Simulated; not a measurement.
Level of theory: DFT PBE, scalar-relativistic, plane waves, PAW, and for the lanthanide a 4f-in-core norm-conserving potential. All cells share a 660 eV cutoff and Γ-centred k meshes spaced at most about 0.3 Å⁻¹ (about 0.25 or finer for metals, 2π included). Collinear spin in cells that started with moments and kept them past the coarse steps, no spin elsewhere.

Temperature and zero-point effects are left out. All come from trial cells, and lower structures may exist.

Question: Order these relaxed structures of PrWCl₂ by energy, lowest first, with the energy over the lowest of them.
A.

```xyz
4
Lattice="4.5242 0.0000 0.0000 0.0000 4.5242 0.0000 0.0000 0.0000 4.2256" Properties=species:S:1:pos:R:3 pbc="T T T"
Pr    0.0000    0.0000    0.0000
W     2.2621    2.2621    0.0000
Cl    2.2621    0.0000    2.1128
Cl    0.0000    2.2621    2.1128
```

B.

```xyz
4
Lattice="5.1710 0.0000 0.0000 -2.5855 4.4782 0.0000 0.0000 0.0000 6.3684" Properties=species:S:1:pos:R:3 pbc="T T T"
Pr    0.0000    0.0000    3.1842
W     0.0000    0.0000    0.0000
Cl    0.0000    2.9855    3.1842
Cl    2.5855    1.4927    3.1842
```

C.

```xyz
4
Lattice="3.9019 0.0000 0.0000 0.0000 3.9019 0.0000 0.0000 0.0000 6.3158" Properties=species:S:1:pos:R:3 pbc="T T T"
Pr    0.0000    0.0000    3.1579
W     0.0000    0.0000    0.0000
Cl    1.9510    1.9510    0.0000
Cl    1.9510    1.9510    3.1579
```

D.

```xyz
4
Lattice="4.9221 0.0000 0.0000 0.0000 4.9221 0.0000 0.0000 0.0000 3.3066" Properties=species:S:1:pos:R:3 pbc="T T T"
Pr    2.4611    2.4611    1.6533
W     0.0000    0.0000    0.0000
Cl    2.4611    0.0000    0.0000
Cl    0.0000    2.4611    0.0000
```

Answer: D (0 meV/atom), A (172 meV/atom), C (183 meV/atom), B (310 meV/atom). Forms: D P4/mmm, no spin; A P4/mmm, moments up to 2.2 μB; C P4/mmm, moments up to 1.9 μB; B P6/mmm, moments up to 3.6 μB. Counting Cl atoms around Pr and W (those within 1.25 times the shortest such distance or 1.15 times the sum of covalent radii, 1.27 where that leaves under three; the shortest distance is added where it exceeds 1.18 times the sum of covalent radii): D has Pr 8, W 4; A has Pr 8, W 8; C has Pr 4, W 4; B has Pr 6, W 12 from 4.4 Å. Even the lowest lies +0.04 eV/atom against the elements.

For metals, differences of a few meV/atom aren't resolved. These runs have no spin–orbit coupling, which can matter for W. In P4/mmm at 20.0 Å³/atom an odd number of valence electrons (the lanthanide is held trivalent, its 4f shell in the core) allows no gap without spin; another valence of the lanthanide, a larger cell or a magnetic state could open one. A magnetic state wasn't ruled out in cells without spin, among them P4/mmm at 20.0 Å³/atom. The magnetic state reached may not be the lowest. Cells relaxed within their symmetry can be saddle points. Some candidate types were left out of the draw beforehand, so a known form may be missing.

The lanthanide is trivalent by construction, without f bands, f moments or other valences. The reference runs of the other elements, and any phases without the lanthanide, used 420 eV, which shifts energies against them by under 10 meV/atom. The lanthanide's reference is the lowest of its hcp, dhcp and fcc cells.

Time and hardware: 4 of the runs behind this (PBE cell relaxation; inputs of 4 atoms) took 5.1 to 18 min of wall time each, on one thread of Intel Xeon at 2.5 GHz (Skylake/Cascade Lake). Launch command: `dft run input.yaml --threads 1 --pin off --max-ram 2560MiB --backend cpu --events-out ev --progress --plain --runs-dir out`. The hosts were shared with other jobs. The program was a development build.
